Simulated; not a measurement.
## Si6C: which arrangement of Si and C?

Level of theory: DFT PBE, scalar-relativistic, plane waves, PAW. All cells share a 420 eV cutoff and Γ-centred k meshes spaced about 0.3 Å⁻¹ or finer (0.25 for metals, 2π included). No spin polarisation.

All energies are static (0 K, no zero-point motion). Each row is a relaxed arrangement of Si and C on shared sites of the diamond type. The column n gives the unlike atoms among the 4 nearest shared sites, averaged over those sites; energies count from the lowest row.

```csv
row,space group,source,atoms,n (of 4),V (Å³/atom),gap on mesh (eV),ΔE (meV/atom)
1,R-3 (No. 148),invented,14,0.86,16.94,0.57,0
2,R-3m (No. 166),invented,14,1.14,17.53,0,?
3,I4_1/amd (No. 141),invented,14,1.14,17.21,0,31
```

The cell of row 2:

```cif
data_structure
_symmetry_space_group_name_H-M 'R-3m:H'
_symmetry_Int_Tables_number 166
_cell_length_a 3.6598
_cell_length_b 3.6598
_cell_length_c 63.4849
_cell_angle_alpha 90.000
_cell_angle_beta 90.000
_cell_angle_gamma 120.000
_cell_volume 736.40
loop_
_atom_site_label
_atom_site_type_symbol
_atom_site_symmetry_multiplicity
_atom_site_Wyckoff_symbol
_atom_site_fract_x
_atom_site_fract_y
_atom_site_fract_z
_atom_site_occupancy
Si1 Si 6 c 0.00000 0.00000 0.72402 1
Si2 Si 6 c 0.33333 0.66667 0.78926 1
Si3 Si 6 c 0.33333 0.66667 0.82635 1
Si4 Si 6 c 0.66667 0.33333 0.73828 1
Si5 Si 6 c 0.66667 0.33333 0.77531 1
Si6 Si 6 c 0.33333 0.66667 0.68517 1
C1 C 6 c 0.00000 0.00000 0.69372 1
```

**Question.** Estimate the missing energy, and say where the row ranks.

**Answer.** 63 meV/atom, above row 3, the highest. The energy rises with n on the whole, though n alone doesn't fix it. Rows 2 and 3 share n and still differ by 32 meV/atom, so farther pairs, strain or a change of electronic state count too. Row 2: Around Si on its first site lie 1 C at 1.92 Å and 3 Si at 2.30 Å; Si on its second site has 4 Si at 2.29–2.35 Å; around Si on its third site lie 4 Si at 2.29–2.35 Å; C is surrounded by 1 Si at 1.92 Å and 3 Si at 2.18 Å; 3 more sites not described.

Kohn–Sham gaps at this level usually fall short of measured ones. The zero gap of R-3m, I4_1/amd may come from the functional, which often closes small gaps, or the cell may be a true semimetal. Only small cells were tried. Some types were kept out of the candidates beforehand, so the set may lack a known form.

The rise in energy with n shouldn't be read as a dislike of Si–C bonds, which are strong and polar. At this composition, n = 1.14 means that every C has only Si on its neighbouring sites, while 0.86 means that the C atoms sit on adjacent sites in pairs. That the paired arrangement lies lowest runs against the usual preference for unlike neighbours, and strain is the probable reason. In R-3m, carbon fills whole layers that must share one in-plane lattice with the larger silicon. Three of the four Si–C contacts around C are thereby stretched to 2.18 Å, far beyond a normal single bond, and so are weak. Much of the gain from heteropolar bonding is then lost, and the poorer overlap may also help to close the gap. Volume rises in the same order as energy across all three rows, which fits this picture but doesn't prove it. The ranking doesn't show that any of these arrangements would resist separation into silicon and SiC, the expected outcome at equilibrium.

Wall-clock times, where recorded: PBE cell relaxation (6 runs, 14 atoms), 17 s to 9.4 min each on one thread; PBE phonon run, 5 min on 3 threads. They ran on Intel Xeon 6975P-C (Granite Rapids). Launch command of the longest: `dft run input.yaml --threads 1 --pin off --max-ram 2560MiB --backend cpu --events-out ev --progress --plain --runs-dir out`. This isn't a like-for-like benchmark. The hosts were shared, so the times are rough. The program was a development build.
